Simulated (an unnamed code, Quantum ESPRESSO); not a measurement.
# 2H-LaCl2, 1 layer: capacitance across a vacuum gap, part 2 of 5

Wanted: the capacitance of 2H-LaCl2, 1 layer by the effective screening medium.

Quantum ESPRESSO 7.5; plane-wave DFT, LDA, GBRV ultrasoft pseudopotentials; geometry by the unnamed code with PAW datasets.

So far: Set-up; Geometry from the unnamed code.

### Step 3. Self-consistent run: charge -0.0406 e

ESM with bc3 puts vacuum below and a metal electrode at the cell's upper end, z = c/2, which holds the counter charge and sets the zero of potential. tot_charge counts missing electrons, so a negative value adds electrons. The energies and forces that the log prints for charged cells are not used here.

Level of this step: plane-wave DFT, LDA, GBRV ultrasoft pseudopotentials (Quantum ESPRESSO 7.5).

q0.in reads:

```
&control
  prefix = 'q0'
  outdir = './out'
  pseudo_dir = './pseudo'
  calculation = 'scf'
  tprnfor = .true.
/
&system
  ibrav = 0
  nat = 3
  ntyp = 2
  ecutwfc = 40
  ecutrho = 200
  occupations = 'smearing'
  smearing = 'fd'
  degauss = 0.004
  assume_isolated = 'esm'
  esm_bc = 'bc3'
  tot_charge = -0.0406
/
&electrons
  conv_thr = 1e-08
  mixing_beta = 0.4
  electron_maxstep = 120
  mixing_mode = 'local-TF'
/
ATOMIC_SPECIES
  Cl  35.4500  cl_lda_v1.4.uspp.F.UPF
  La  138.9055  la_lda_v1.uspp.F.UPF
CELL_PARAMETERS angstrom
  4.04236227130082 0.00000000000000 0.00000000000000
  -2.02118113565041 3.50078841824627 0.00000000000000
  0.00000000000000 0.00000000000000 19.91351699880000
ATOMIC_POSITIONS crystal
  Cl  0.333333333333 0.666666666667 -0.037685734207
  La  0.000000000000 -0.000000000000 0.050217175572
  Cl  0.333333333333 0.666666666667 0.138120027161
K_POINTS automatic
  24 24 1 0 0 0
```

Run with:

```
> OMP_NUM_THREADS=1 mpirun -n 4 pw.x -nk 4 -in q0.in > q0.out
```

What it wrote:

```text
Program PWSCF v.7.5 starts
[citation notice left out]

     Parallel version (MPI & OpenMP), running on       4 processor cores
     Number of MPI processes:                 4
     Threads/MPI process:                     1

     MPI processes distributed on     1 nodes
[...]
Current dimensions of program PWSCF are:
     Max number of different atomic species (ntypx) = 10
     Max number of k-points (npk) =  40000
     Max angular momentum in pseudopotentials (lmaxx) =  4
     Message from routine setup:
     using ibrav=0 with symmetry is DISCOURAGED, use correct ibrav instead

     K-points division:     npool     =       4
     Subspace diagonalization in iterative solution of the eigenvalue problem:
     a serial algorithm will be used

     G-vector sticks info
     --------------------
     sticks:   dense  smooth     PW     G-vecs:    dense   smooth      PW
     Sum         805     649    199                90841    65095   10481

     Using Slab Decomposition

     bravais-lattice index     =            0
     lattice parameter (alat)  =       7.6390  a.u.
     unit-cell volume          =    1901.7160 (a.u.)^3
     number of atoms/cell      =            3
     number of atomic types    =            2
     number of electrons       =        25.04
     number of Kohn-Sham states=           17
     kinetic-energy cutoff     =      40.0000  Ry
     charge density cutoff     =     200.0000  Ry
     scf convergence threshold =      1.0E-08
     mixing beta               =       0.4000
     number of iterations used =            8  local-TF  mixing
     Exchange-correlation= SLA  PZ   NOGX NOGC
                           (   1   1   0   0   0   0   0)

     Effective Screening Medium Method
     =================================
     Boundary Conditions: Vacuum-Slab-Metal
     total charge in unit cell        =  -0.0406
     grid points for fit at edges     =        4

     celldm(1)=   7.638958  celldm(2)=   0.000000  celldm(3)=   0.000000
     celldm(4)=   0.000000  celldm(5)=   0.000000  celldm(6)=   0.000000

     crystal axes: (cart. coord. in units of alat)
               a(1) = (   1.000000   0.000000   0.000000 )
               a(2) = (  -0.500000   0.866025   0.000000 )
               a(3) = (   0.000000   0.000000   4.926208 )

     reciprocal axes: (cart. coord. in units 2 pi/alat)
               b(1) = (  1.000000  0.577350 -0.000000 )
               b(2) = (  0.000000  1.154701  0.000000 )
               b(3) = (  0.000000 -0.000000  0.202996 )

     PseudoPot. # 1 for Cl read from file:
     ./pseudo/cl_lda_v1.4.uspp.F.UPF
     Pseudo is Ultrasoft + core correction, Zval =  7.0
     Generated by new atomic code, or converted to UPF format
     Using radial grid of  909 points,  6 beta functions with:
                l(1) =   0
                l(2) =   0
                l(3) =   1
                l(4) =   1
                l(5) =   2
                l(6) =   2
     Q(r) pseudized with  8 coefficients,  rinner =    1.300   1.300   1.300
                                                       1.300   1.300

     PseudoPot. # 2 for La read from file:
     ./pseudo/la_lda_v1.uspp.F.UPF
     Pseudo is Ultrasoft + core correction, Zval = 11.0
     Generated by new atomic code, or converted to UPF format
     Using radial grid of  995 points,  8 beta functions with:
                l(1) =   0
                l(2) =   0
                l(3) =   1
                l(4) =   1
                l(5) =   2
                l(6) =   2
                l(7) =   3
                l(8) =   3
     Q(r) pseudized with  8 coefficients,  rinner =    1.700   1.700   1.700
                                                       1.700   1.700   1.700
                                                       1.700

     atomic species   valence    mass     pseudopotential
     Cl                7.00    35.45000     Cl( 1.00)
     La               11.00   138.90550     La( 1.00)

      6 Sym. Ops. (no inversion) found

   Cartesian axes

     site n.     atom                  positions (alat units)
         1        Cl     tau(   1) = (  -0.0000000   0.5773503  -0.1856478  )
         2        La     tau(   2) = (   0.0000000   0.0000000   0.2473802  )
         3        Cl     tau(   3) = (  -0.0000000   0.5773503   0.6804080  )

     number of k points=    61  Fermi-Dirac smearing, width (Ry)=  0.0040
                       cart. coord. in units 2pi/alat
        k(    1) = (   0.0000000   0.0000000   0.0000000), wk =   0.0034722
        k(    2) = (   0.0000000   0.0481125   0.0000000), wk =   0.0208333
        k(    3) = (   0.0000000   0.0962250   0.0000000), wk =   0.0208333
        k(    4) = (   0.0000000   0.1443376   0.0000000), wk =   0.0208333
        k(    5) = (   0.0000000   0.1924501   0.0000000), wk =   0.0208333
        k(    6) = (   0.0000000   0.2405626   0.0000000), wk =   0.0208333
        k(    7) = (   0.0000000   0.2886751   0.0000000), wk =   0.0208333
        k(    8) = (   0.0000000   0.3367877   0.0000000), wk =   0.0208333
        k(    9) = (   0.0000000   0.3849002   0.0000000), wk =   0.0208333
        k(   10) = (   0.0000000   0.4330127   0.0000000), wk =   0.0208333
[...]
k(   61) = (   0.3333333   0.5773503   0.0000000), wk =   0.0069444

     Dense  grid:    90841 G-vectors     FFT dimensions: (  36,  36, 180)

     Smooth grid:    65095 G-vectors     FFT dimensions: (  32,  32, 160)

     Initial potential from superposition of free atoms

     starting charge      24.9713, renormalised to      25.0406

     negative rho (up, down):  1.117E-01 0.000E+00
     Starting wfcs are   28 randomized atomic wfcs

     Self-consistent Calculation

     iteration #  1     ecut=    40.00 Ry     beta= 0.40
     Davidson diagonalization with overlap
     ethr =  1.00E-02,  avg # of iterations =  1.0

     Threshold (ethr) on eigenvalues was too large:
     Diagonalizing with lowered threshold

     Davidson diagonalization with overlap
     ethr =  2.06E-04,  avg # of iterations = 10.5

     negative rho (up, down):  1.002E-01 0.000E+00

     total energy              =    -169.24710951 Ry
     estimated scf accuracy    <       0.09049800 Ry

     iteration #  2     ecut=    40.00 Ry     beta= 0.40
[...]
negative rho (up, down):  7.326E-02 0.000E+00

[...]
estimated scf accuracy    <       0.00119482 Ry

     iteration # 10     ecut=    40.00 Ry     beta= 0.40
[...]
c_bands:  4 eigenvalues not converged
     c_bands:  4 eigenvalues not converged
     c_bands:  4 eigenvalues not converged
     c_bands:  3 eigenvalues not converged
     c_bands:  2 eigenvalues not converged
     c_bands:  1 eigenvalues not converged
     c_bands:  2 eigenvalues not converged
     c_bands:  4 eigenvalues not converged
     c_bands:  2 eigenvalues not converged
     c_bands:  1 eigenvalues not converged
     c_bands:  4 eigenvalues not converged
     c_bands:  4 eigenvalues not converged
     c_bands:  4 eigenvalues not converged
     c_bands:  2 eigenvalues not converged
[...]
negative rho (up, down):  8.714E-02 0.000E+00

[...]
total energy              =    -169.23413713 Ry
     estimated scf accuracy    <       0.00138131 Ry

     iteration # 11     ecut=    40.00 Ry     beta= 0.40
[...]
c_bands:  1 eigenvalues not converged
     c_bands:  2 eigenvalues not converged
     c_bands:  2 eigenvalues not converged
     c_bands:  2 eigenvalues not converged
     c_bands:  2 eigenvalues not converged
     c_bands:  2 eigenvalues not converged
[...]
negative rho (up, down):  8.820E-02 0.000E+00

[...]
total energy              =    -169.23435501 Ry
     estimated scf accuracy    <       0.00121478 Ry

     iteration # 12     ecut=    40.00 Ry     beta= 0.40
[...]
c_bands:  1 eigenvalues not converged
     c_bands:  2 eigenvalues not converged
     c_bands:  3 eigenvalues not converged
[...]
negative rho (up, down):  8.694E-02 0.000E+00

[...]
total energy              =    -169.23370490 Ry
     estimated scf accuracy    <       0.00114154 Ry

     iteration # 13     ecut=    40.00 Ry     beta= 0.40
[...]
c_bands:  2 eigenvalues not converged
     c_bands:  1 eigenvalues not converged
     c_bands:  1 eigenvalues not converged
[...]
negative rho (up, down):  8.602E-02 0.000E+00

[...]
total energy              =    -169.23403572 Ry
     estimated scf accuracy    <       0.00134410 Ry

     iteration # 14     ecut=    40.00 Ry     beta= 0.40
[...]
c_bands:  1 eigenvalues not converged
     c_bands:  1 eigenvalues not converged
[...]
negative rho (up, down):  8.653E-02 0.000E+00

[...]
total energy              =    -169.23457674 Ry
     estimated scf accuracy    <       0.00046795 Ry

[...]
iteration # 27     ecut=    40.00 Ry     beta= 0.40
[...]
negative rho (up, down):  8.758E-02 0.000E+00

[...]
total energy              =    -169.23428240 Ry
     estimated scf accuracy    <       0.00000150 Ry

     iteration # 28     ecut=    40.00 Ry     beta= 0.40
[...]
negative rho (up, down):  8.757E-02 0.000E+00

[...]
total energy              =    -169.23428382 Ry
     estimated scf accuracy    <       0.00000457 Ry

     iteration # 29     ecut=    40.00 Ry     beta= 0.40
[...]
negative rho (up, down):  8.756E-02 0.000E+00

[...]
total energy              =    -169.23428373 Ry
     estimated scf accuracy    <       0.00000237 Ry

     iteration # 30     ecut=    40.00 Ry     beta= 0.40
[...]
negative rho (up, down):  8.756E-02 0.000E+00

[...]
total energy              =    -169.23428320 Ry
     estimated scf accuracy    <       0.00000213 Ry

     iteration # 31     ecut=    40.00 Ry     beta= 0.40
[...]
negative rho (up, down):  8.756E-02 0.000E+00

[...]
total energy              =    -169.23427927 Ry
     estimated scf accuracy    <       0.00000004 Ry

     iteration # 32     ecut=    40.00 Ry     beta= 0.40
[...]
c_bands:  2 eigenvalues not converged
     c_bands:  1 eigenvalues not converged
     c_bands:  3 eigenvalues not converged
     c_bands:  1 eigenvalues not converged
     c_bands:  1 eigenvalues not converged
     c_bands:  3 eigenvalues not converged
[...]
negative rho (up, down):  8.755E-02 0.000E+00

[...]
total energy              =    -169.23427526 Ry
     estimated scf accuracy    <       0.00000002 Ry

     iteration # 33     ecut=    40.00 Ry     beta= 0.40
[...]
c_bands:  2 eigenvalues not converged
[...]
negative rho (up, down):  8.755E-02 0.000E+00

[...]
total energy              =    -169.23427405 Ry
     estimated scf accuracy    <       0.00000003 Ry

     iteration # 34     ecut=    40.00 Ry     beta= 0.40
[...]
c_bands:  1 eigenvalues not converged
[...]
negative rho (up, down):  8.755E-02 0.000E+00

[...]
End of self-consistent calculation

          k = 0.0000 0.0000 0.0000 (  8157 PWs)   bands (ev):

   -34.5455 -19.1625 -17.8961 -17.8961 -17.6922 -16.3878  -6.9392  -5.8148
    -5.8148  -5.6513  -5.6513  -5.3978  -0.7254   0.1370   0.3851   0.3897
     0.5425

          k = 0.0000 0.0481 0.0000 (  8153 PWs)   bands (ev):

   -34.5444 -19.1537 -17.9939 -17.8989 -17.5999 -16.3986  -6.9256  -5.8387
    -5.8127  -5.6821  -5.6558  -5.3766  -0.7186   0.1411   0.3780   0.3784
     0.5414

          k = 0.0000 0.0962 0.0000 (  8169 PWs)   bands (ev):

   -34.5413 -19.1273 -18.1543 -17.9071 -17.4558 -16.4305  -6.8868  -5.9037
    -5.8093  -5.7538  -5.6665  -5.3354  -0.7122   0.1628   0.3613   0.3666
     0.5437

          k = 0.0000 0.1443 0.0000 (  8145 PWs)   bands (ev):

   -34.5363 -19.0840 -18.3219 -17.9202 -17.3139 -16.4826  -6.8285  -5.9957
    -5.8418  -5.8136  -5.6737  -5.3003  -0.7322   0.2086   0.3388   0.3641
     0.5430

          k = 0.0000 0.1925 0.0000 (  8141 PWs)   bands (ev):

   -34.5298 -19.0249 -18.4869 -17.9370 -17.1824 -16.5531  -6.7607  -6.0992
    -5.9316  -5.8358  -5.6665  -5.2822  -0.7848   0.2674   0.3190   0.3991
     0.5476

          k = 0.0000 0.2406 0.0000 (  8125 PWs)   bands (ev):

   -34.5222 -18.9519 -18.6437 -17.9566 -17.0646 -16.6391  -6.6993  -6.1963
    -6.0142  -5.8746  -5.6456  -5.2837  -0.8529   0.2808   0.3047   0.3955
     0.5507

[...]
the Fermi energy is    -0.8817 ev

!    total energy              =    -169.23427339 Ry
     estimated scf accuracy    <          4.8E-09 Ry
     smearing contrib. (-TS)   =      -0.00395938 Ry
     internal energy E=F+TS    =    -169.23031400 Ry

     The total energy is F=E-TS. E is the sum of the following terms:
     one-electron contribution =   -4803.57390644 Ry
     hartree contribution      =    2404.20883743 Ry
     xc contribution           =     -67.69911989 Ry
     ewald contribution        =    2297.83387489 Ry

     convergence has been achieved in  34 iterations

     negative rho (up, down):  8.755E-02 0.000E+00

     Forces acting on atoms (cartesian axes, Ry/au):

     atom    1 type  1   force =     0.00000000    0.00000000    0.01854580
     atom    2 type  2   force =     0.00000000    0.00000000   -0.00467347
     atom    3 type  1   force =     0.00000000    0.00000000   -0.01349320

     Total force =     0.023406     Total SCF correction =     0.000190

[...]
=------------------------------------------------------------------------------=
   JOB DONE.
=------------------------------------------------------------------------------=
[...]
```

Numbers from this step:

- Fermi energy: -0.8817 eV
- vacuum line at the lower end of the cell, over the Fermi level: 4.340 eV
- slope of the potential above: -0.5175 eV/Å
- vacuum line at the upper end of the cell, over the Fermi level: 0.8820 eV

The potential energy, planar mean oscillates, so the rows of the table below give means over windows of 1 Å about each position, cut where the curve ends. Its maxima inside the range that stand out by 2 % of the span (Å: eV): -0.1: -3.63, 2.1: -3.69, 4.4: 3.61. Its minima: -0.8: -9.74, 1.0: -8.70, 2.8: -9.92.

Electrostatic potential energy of an electron; zero at the Fermi level. Potential energy, planar mean against z; means over each step:

```tsv
z (Å)	potential energy, planar mean (eV)
-9	4.34
-8	4.34
-7	4.34
-6	4.34
-5	4.34
-4	4.34
-3	4.31
-2	3.56
-1	-5.50
0	-5.30
1	-8.33
2	-5.37
3	-5.66
4	3.13
5	3.42
6	2.93
7	2.42
8	1.90
9	1.38
```

The run needed 34 iterations to bring the estimated error under 1e-08 Ry.

Inside the slab this potential holds the local part of the pseudopotentials, which can be repulsive at the nuclei; only its value in the vacuum has a meaning of its own.

Gauss's law asks for a slope of 180.95 q/A = -0.519 eV/Å in the gap; the run gives -0.518.

### Step 4. SCF with pw.x: charge -0.0203 e

The charge is stepped; where the run before has converged, its density is the start.

q1.in, as its differences from the input of step 3:

```diff
@@ -1,3 +1,3 @@
 &control
-  prefix = 'q0'
+  prefix = 'q1'
   outdir = './out'
@@ -18,3 +18,3 @@
   esm_bc = 'bc3'
-  tot_charge = -0.0406
+  tot_charge = -0.0203
 /
@@ -25,2 +25,3 @@
   mixing_mode = 'local-TF'
+  startingpot = 'file'
 /
```

Run with:

```
> cp -r out/q0.save out/q1.save
> OMP_NUM_THREADS=1 mpirun -n 4 pw.x -nk 4 -in q1.in > q1.out
```

What it wrote:

```text
[banner, memory and clock lines left out]
Program PWSCF v.7.5 starts
[...]
Message from routine setup:
[...]
number of electrons       =        25.02
     number of Kohn-Sham states=           17
     kinetic-energy cutoff     =      40.0000  Ry
     charge density cutoff     =     200.0000  Ry
[...]
number of k points=    61  Fermi-Dirac smearing, width (Ry)=  0.0040
[...]
Dense  grid:    90841 G-vectors     FFT dimensions: (  36,  36, 180)
[...]
The initial density is read from file :
[...]
negative rho (up, down):  8.748E-02 0.000E+00
     Starting wfcs are   28 randomized atomic wfcs
[...]
negative rho (up, down):  8.748E-02 0.000E+00
[...]
estimated scf accuracy    <       0.00355516 Ry
[...]
negative rho (up, down):  8.801E-02 0.000E+00
[...]
estimated scf accuracy    <       0.00289405 Ry
[...]
negative rho (up, down):  8.786E-02 0.000E+00
[...]
estimated scf accuracy    <       0.00062488 Ry
[...]
negative rho (up, down):  8.773E-02 0.000E+00
[...]
estimated scf accuracy    <       0.00016641 Ry
[...]
negative rho (up, down):  8.769E-02 0.000E+00
[...]
estimated scf accuracy    <       0.00009357 Ry
[...]
negative rho (up, down):  8.760E-02 0.000E+00
[...]
estimated scf accuracy    <       0.00001510 Ry
[...]
negative rho (up, down):  8.755E-02 0.000E+00
[...]
estimated scf accuracy    <       0.00002439 Ry
[...]
negative rho (up, down):  8.757E-02 0.000E+00
[...]
estimated scf accuracy    <       0.00000809 Ry
[...]
negative rho (up, down):  8.754E-02 0.000E+00
[...]
estimated scf accuracy    <       0.00001237 Ry
[...]
negative rho (up, down):  8.745E-02 0.000E+00
[...]
estimated scf accuracy    <       0.00000392 Ry
[...]
negative rho (up, down):  8.750E-02 0.000E+00
[...]
estimated scf accuracy    <       0.00002828 Ry
[...]
negative rho (up, down):  8.757E-02 0.000E+00
[...]
estimated scf accuracy    <       0.00001585 Ry
[...]
negative rho (up, down):  8.753E-02 0.000E+00
[...]
estimated scf accuracy    <       0.00000077 Ry
[...]
negative rho (up, down):  8.755E-02 0.000E+00
[...]
estimated scf accuracy    <       0.00000074 Ry
[...]
negative rho (up, down):  8.757E-02 0.000E+00
[...]
estimated scf accuracy    <       0.00000042 Ry
[...]
negative rho (up, down):  8.758E-02 0.000E+00
[...]
estimated scf accuracy    <       0.00000009 Ry
[...]
negative rho (up, down):  8.758E-02 0.000E+00
[...]
estimated scf accuracy    <       0.00000106 Ry
[...]
negative rho (up, down):  8.758E-02 0.000E+00
[...]
estimated scf accuracy    <       0.00000105 Ry
[...]
negative rho (up, down):  8.758E-02 0.000E+00
[...]
estimated scf accuracy    <       0.00000109 Ry
[...]
negative rho (up, down):  8.758E-02 0.000E+00
[...]
estimated scf accuracy    <       0.00000065 Ry
[...]
negative rho (up, down):  8.758E-02 0.000E+00
[...]
estimated scf accuracy    <       0.00000061 Ry
[...]
negative rho (up, down):  8.758E-02 0.000E+00
[...]
estimated scf accuracy    <       0.00000058 Ry
[...]
negative rho (up, down):  8.758E-02 0.000E+00
[...]
estimated scf accuracy    <       0.00000025 Ry
[...]
negative rho (up, down):  8.757E-02 0.000E+00
[...]
estimated scf accuracy    <       0.00000025 Ry
[...]
negative rho (up, down):  8.757E-02 0.000E+00
[...]
estimated scf accuracy    <       0.00000015 Ry
[...]
negative rho (up, down):  8.757E-02 0.000E+00
[...]
estimated scf accuracy    <       0.00000003 Ry
[...]
negative rho (up, down):  8.757E-02 0.000E+00
[...]
estimated scf accuracy    <       0.00000004 Ry
[...]
negative rho (up, down):  8.757E-02 0.000E+00
[...]
estimated scf accuracy    <       0.00000001 Ry
[...]
negative rho (up, down):  8.757E-02 0.000E+00
[...]
estimated scf accuracy    <       0.00000004 Ry
[...]
negative rho (up, down):  8.757E-02 0.000E+00
[...]
the Fermi energy is    -2.5991 ev
!    total energy              =    -169.23167754 Ry
     estimated scf accuracy    <          4.0E-09 Ry
     smearing contrib. (-TS)   =      -0.00400753 Ry
     internal energy E=F+TS    =    -169.22767001 Ry
[...]
one-electron contribution =   -4800.45539600 Ry
     hartree contribution      =    2401.08242475 Ry
     xc contribution           =     -67.68857366 Ry
     ewald contribution        =    2297.83387489 Ry
     convergence has been achieved in  30 iterations
     negative rho (up, down):  8.757E-02 0.000E+00
[...]
Total force =     0.024329     Total SCF correction =     0.000303
[...]
```

This step gave:

```
Fermi energy                                                   : -2.599 eV
vacuum line at the lower end of the cell, over the Fermi level : 4.335 eV
slope of the potential above                                   : -0.2588 eV/Å
vacuum line at the upper end of the cell, over the Fermi level : 2.599 eV
```

The electrode's potential over the Fermi level goes from 0.882 to 2.599 eV, the far face's from 4.340 to 4.335 eV.

(Part 2 of 5 ends here.)

[Logs are printed without paths, hosts, clocks, repeated set-up lines and the standing remarks that a program may print on its own settings, such as how far it seeks lower states.]

[Hosts, paths, dates, database ids (printed as entryN), source tags and the programs' standing remarks are cut or masked in the printed files.]

[Maps of the electrostatic potential energy from the unnamed code leave out the sawtooth potential of an applied field or a dipole correction, so their vacuum need not be flat; planar profiles and work functions include it.]
